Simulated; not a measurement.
Computed with DFT PBE, scalar-relativistic, plane waves, PAW. Cutoff 420 eV, Γ-centred meshes of about 0.25 Å⁻¹ or finer for metals and 0.3 Å⁻¹ for insulators (2π included), Gaussian smearing. No spin polarisation.

All energies are static (0 K, no zero-point motion).

Two forms of Yb2Sn3 were relaxed alike.

A.

Space group P-6m2 (No. 187). a = 5.252 Å, b = 5.252 Å, c = 6.287 Å, α = 90.00°, β = 90.00°, γ = 120.00°
```tsv
atom	site	symmetry	x	y	z
Yb	1f	-6m2	0.6667	0.3333	0.5000
Yb	1c	-6m2	0.3333	0.6667	0.0000
Sn	2g	3m.	0.0000	0.0000	0.7369
Sn	1e	-6m2	0.6667	0.3333	0.0000
```

B.

Space group P-3m1 (No. 164). a = 5.177 Å, b = 5.177 Å, c = 6.434 Å, α = 90.00°, β = 90.00°, γ = 120.00°
```json
{"atom": "Yb", "site": "2d", "symmetry": "3m.", "x": "0.3333", "y": "0.6667", "z": "0.8426"}
{"atom": "Sn", "site": "1a", "symmetry": "-3m.", "x": "0.0000", "y": "0.0000", "z": "0.0000"}
{"atom": "Sn", "site": "2d", "symmetry": "3m.", "x": "0.3333", "y": "0.6667", "z": "0.3601"}
```

Problem. Which form is favoured at zero pressure, and by what margin per atom?

Solution. B is lower, by 32 meV/atom. A has space group P-6m2 (No. 187), 30.0 Å³/atom and no gap on its mesh; B has space group P-3m1 (No. 164), 29.9 Å³/atom and no gap. Counting all near atoms (those within 1.25 times the shortest distance at each site; a plus sign parts nearer from farther groups; a slash parts the counts of unlike sites), A has Yb 8/3+6, Sn 1+10/11 and B has Yb 11, Sn 11/6+6. In A, Yb on its first site has 2 Sn at 3.14 Å and 6 Sn at 3.38 Å; Yb on its second site is surrounded by 3 Sn at 3.03 Å and 6 Sn at 3.45 Å; Sn on a site of symmetry 3m is surrounded by 1 Sn at 2.98 Å, 4 Sn at 3.31–3.45 Å and 6 Yb at 3.38–3.45 Å; 1 more site not described. In B, around Yb lie 8 Sn at 3.10–3.33 Å and 3 Yb at 3.61 Å; around Sn on a site of symmetry -3m lie 6 Yb at 3.16 Å and 6 Sn at 3.78 Å; Sn on a site of symmetry 3m has 5 Yb at 3.10–3.33 Å, 3 Sn at 3.49 Å and 3 Sn at 3.78 Å. Both come from trial cells of a structure search, whose lowest cell (P-1, 29.4 Å³/atom) lies 81 meV/atom below the lower of the two.

The 4f shell of Yb is treated without a Hubbard U. Trial moments fell under 0.15 μB along the way in P-6m2 and P-3m1; another start might hold them. B has imaginary phonons (to 29i cm⁻¹ on its k mesh, which matters in a metal), so it may be a saddle point. A kick in its own cell came back all the same. Other cells relaxed within their symmetry can be saddle points. Some structure types and database cells were kept out of the candidates from the start, so a known form may be missing.

Wall times, where recorded: PBE single point (2 runs, 5 atoms), 27 to 50 s each on one thread; PBE cell relaxation (3 runs, 5 atoms), 50 to 81 s each on 1 to 4 threads; PBE phonon run, 2.7 min on 3 threads. They ran on Intel Xeon 6975P-C (Granite Rapids). Launch command of the longest: `dft run input.yaml --threads 3 --pin off --max-ram 7680MiB --backend cpu --events-out ev --progress --plain --runs-dir out`. The times give a sense of scale, and aren't a controlled comparison. The hosts were shared, so the times are rough. The program was a development build.
